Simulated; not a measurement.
An input:

```yaml
crystal:
  lattice:
    - [-1.567686725, 1.567686725, 1.567686725]
    - [1.567686725, -1.567686725, 1.567686725]
    - [1.567686725, 1.567686725, -1.567686725]
  atoms:
    - { symbol: W, position: [0.0, 0.0, 0.0] }
hamiltonian:
  xc: lda
  pseudopotentials:
    kind: paw
    paw:
      W: "pseudopotentials/W.paw"
basis:
  ecutwfc: 420
  fft_grid_basis: typed
kpoints:
  mp_grid: { grid: [14, 14, 14], shift: [0, 0, 0] }
magnetization:
  spin_polarized: false
scf:
  occupations: { method: methfessel_paxton, width: 0.03 }
  lower_state_search: "off"
output:
  stress: true
```

Terminal output

```
Warning: the record states the generating functional pbe (its physics header spells it `PBE`), which answers neither for hamiltonian.xc's functional nor for the lda family's — results may be inconsistent (PPs are generated against a specific XC)
Engine: dft, aarch64-unknown-linux-gnu
Pseudopotentials: kind: paw
Pseudopotential: W, paw, valence charge 14, recommended cutoff 420 eV (normal) 
Functional definition: SPW92
  exchange = slater_x
  correlation = pw_c
Crystal: 1 atoms, lattice volume = 15.411 Å³
Basis set: ecut = 420 eV, 321 PW (Γ)
Bands: 11, of which v1, the nominal top of the filled ones, is band 7 counted from 1 (6 counted from 0)
Symmetry: 48 space group operations
Space group: Im-3m (ITA 229), of the structure as read, at distance tolerance 2.5e-5 Å
k-points: 104 of 2744
Non-local potential: W, projectors of the file, l = 0: 3, l = 1: 2, l = 2: 2, l = 3: 1
PAW form: soft (Blöchl's): semilocal exchange-correlation on the pseudo side does not see the compensation charge
PAW frozen core: W, regenerated for the run's functional, and the local potential with it (the file was generated under x = pbe(κ = 0.804, μ = 0.2195149727645171), c = pbe(β = 0.06672455060314922))
PAW one-centre angular grid: W, 590 points (default); XC on 64 Gauss nodes
Initial density: superposition of atomic densities (neutral atoms: chi_scale 0, normalization atom), corrected by the library's trained network
Initial wavefunctions: pseudopotential atomic-orbital guess
Functional: x = slater, c = lda
SCF iter   1: F=—  HF=-10129.836734 eV  |F-HF|=—  |Δ(HF+E_count)|=         —  Δρ=5.09e-3  dr2=2.69e-3  ethr=1.77e-3  ⟨swp⟩=5.4  Hψ=6213  notcnv=0
SCF iter   2: F=—  HF=-10129.835630 eV  |F-HF|=—  |Δ(HF+E_count)|=   1.10e-3  S|Δr|=    0.00e0  Δρ=2.14e-3  dr2=2.44e-4  ethr=1.92e-5  ⟨swp⟩=2.4  Hψ=2533  notcnv=0  defer=7
SCF iter   3: F=—  HF=-10129.835646 eV  |F-HF|=—  |Δ(HF+E_count)|=   1.57e-5  S|Δr|=    0.00e0  Δρ=5.82e-4  dr2=1.24e-5  ethr=1.74e-6  ⟨swp⟩=1.8  Hψ=1322  notcnv=0  defer=7
SCF iter   4: F=—  HF=-10129.835648 eV  |F-HF|=—  |Δ(HF+E_count)|=   2.30e-6  S|Δr|=    0.00e0  Δρ=3.48e-5  dr2=1.46e-7  ethr=8.87e-8  ⟨swp⟩=1.4  Hψ=1304  notcnv=0  defer=7
SCF iter   5: F=-10129.835648 eV  HF=-10129.835648 eV  |F-HF|=1.44e-9  |Δ(HF+E_count)|=   6.68e-8  S|Δr|=    0.00e0  Δρ=3.98e-6  dr2=1.77e-9  ethr=7.14e-10  ⟨swp⟩=4.4  Hψ=3613  notcnv=0
SCF 1 converged in 5 iterations: F = -10129.835648 eV  dr2 = 1.77e-9
SCF converged after 5 iterations
Stability not checked: this state was not tested for a lower state beside it, because cold or Methfessel-Paxton smearing, or corrected tetrahedra, fill the levels in a way that the test cannot read (fill_not_monotonic; see scf.lower_state_search)
Free energy (F): -10129.835648 eV
Harris-Foulkes:  -10129.835648 eV  (|F-HF|=1.44e-9)
Internal energy: -10129.835651 eV  (E = F + TS)
E sigma→0 (E₀):  -10129.835649 eV
Entropy (-TS):   0.000003 eV (0.003 meV/atom)
Fermi energy:    23.137227 eV
--- Per-component energies (eV) ---
  E_band       = -76.257197
  E_kinetic    = 452.018811
  E_local      = -585.730126  (includes V_loc(G=0)·N_el)
  E_nonlocal   = 6.397447
  E_hartree    = 210.516048
  E_xc         = -265.648614
  E_vxc        = -239.714797  (∫ρ·V_xc dr)
  E_paw        = -8309.730317  (= ΣΔE_a)
  E_vpaw       = -130.261743  (= ΣTr[D̂ρ^β])
  E_aug_tail   = -0.000070  (compensation charges beyond the density's cutoff)
  E_ewald      = -1637.941983
  E_core_change = 0.283153  (= ΣΔE_core)
  E_smearing   = 0.000003  (= −TS)
  E_closure    = -0.000000  (closes the sum)
  Σ components = -10129.835648   (vs F -10129.835648, Δ=0.00e0)
--- Stress (GPa, compression-positive) ---
       -0.093767      -0.000000      -0.000000
        0.000000      -0.093767       0.000000
        0.000000       0.000000      -0.093767
  P = ⅓ Tr σ = -0.0938 GPa (-0.938 kbar)
```

Launched by

```sh
dft run input.yaml --threads 2 --pin off --max-ram 5120MiB --backend cpu --events-out ev --progress --plain --runs-dir out
```

On 2 threads of Arm Neoverse V2 (shared host) this took about 0.52 s of wall time and 0.85 s of CPU time, with 0.26 GiB at the peak.
